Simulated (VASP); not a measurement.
Ti2C:

```
CELL_PARAMETERS angstrom
2.26961 1.31036 4.88539
-2.26961 1.31036 4.88539
0.00000 -2.62072 4.88539
ATOMIC_POSITIONS crystal
Ti 0.50000 0.50000 0.00000
Ti 0.00000 0.50000 0.50000
Ti 0.50000 0.00000 0.50000
Ti 0.50000 0.50000 0.50000
C 0.13099 0.13099 0.13099
C 0.86901 0.86901 0.86901
```

The cell was built by a generator and needn't be a form met in nature.

| Item | Value |
| --- | --- |
| Program | VASP 6.6.1 |
| Task | relaxation of cell and atoms |
| Functional | PBE |
| Potentials or basis | VASP PAW PBE potentials, release 64 (Ti_sv, C) |
| Cutoff | 520 eV |
| k mesh | 5 × 5 × 5 |
| Occupations | gaussian, width 0.15 eV |
| Spin | no spin polarisation |

At the start: pressure -3.5 GPa; volume 14.53 Å³/atom.

Where does the relaxation end?

Over 20 steps the energy falls by 838.5 meV/atom and the volume is 15.40 Å³/atom (+6.0 %); space group R-3m (No. 166, to 0.05 Å).

Step by step:
```csv
step,energy change (eV),largest force (eV/Å),pressure (GPa),volume (Å³)
1,0.0000,1.6542,-3.53,87.18
2,-0.8193,1.4140,-3.71,83.00
3,-1.3413,0.6666,4.59,76.75
4,-1.4670,0.8013,-1.13,81.29
5,-1.4705,0.8162,-1.77,82.03
6,-1.6322,1.1012,-2.73,82.95
7,-2.4665,2.1399,-4.73,85.73
8,-4.5230,3.2581,2.57,91.31
9,-3.7237,2.8132,-5.37,88.30
10,-4.4540,1.8946,-3.24,89.88
11,-4.6155,0.3966,-1.12,90.51
12,-4.6269,0.6486,0.38,90.78
13,-4.8731,1.8560,-2.66,91.08
14,-4.8837,1.5970,-2.39,91.06
15,-4.9172,0.3625,6.08,87.89
16,-4.9905,0.6127,2.23,89.31
17,-5.0236,0.4856,1.33,91.78
18,-5.0250,0.2734,1.44,91.38
19,-5.0232,0.4355,-1.17,93.90
20,-5.0309,0.0329,-0.06,92.42
```

Final structure:
```yaml
crystal:
  lattice:
    - [2.33414, 1.34762, 4.89697]
    - [-2.33414, 1.34762, 4.89697]
    - [0.00000, -2.69524, 4.89697]
  atoms:
    - { symbol: Ti, position: [0.50000, 0.50000, 0.00000] }
    - { symbol: Ti, position: [0.00000, 0.50000, 0.50000] }
    - { symbol: Ti, position: [0.50000, 0.00000, 0.50000] }
    - { symbol: Ti, position: [0.50000, 0.50000, 0.50000] }
    - { symbol: C, position: [0.04923, 0.04923, 0.04923] }
    - { symbol: C, position: [0.95077, 0.95077, 0.95077] }
```

Cost: the PBE cell relaxation behind this (6 atoms in its input) took 5.5 min of wall time on 2 MPI ranks of AMD EPYC 9R45 (Zen 5). Command: `mpirun -np 2 vasp_std > vasp.out`. The host was shared with other jobs.
